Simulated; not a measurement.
# (001) slabs of rocksalt LiF: levels below vacuum by thickness and ending

Calculated with an electronic-structure code (density functional theory, PAW, plane waves); no spin–orbit coupling unless a column names it. Both faces alike, 1×1 cell, over 10 Å of vacuum, atoms relaxed with PBEsol at the bulk lattice; levels by HSE06 on a 4×4×1 mesh. Either level can be a surface state, most often on bare faces.

| ending | thickness as cut (Å) | top filled level below vacuum (eV) | lowest empty level below vacuum (eV) | gap (eV) | PBEsol gap (eV) |
| --- | --- | --- | --- | --- | --- |
| bare | 10.0 | 9.18 | 0.57 | 8.60 | 6.94 |
| bare | 14.0 | 9.17 | 0.57 | 8.60 | 6.94 |
| bare | 18.0 | 9.18 | 0.57 | 8.61 | 6.95 |

Run times: 8 of the runs behind this took 0.5 s to 2.1 min of wall time each (median 8.4 s), on 7 to 8 threads of Arm Neoverse V2, plus one NVIDIA GB300 GPU for 2 of the runs. Shared hosts; development build.
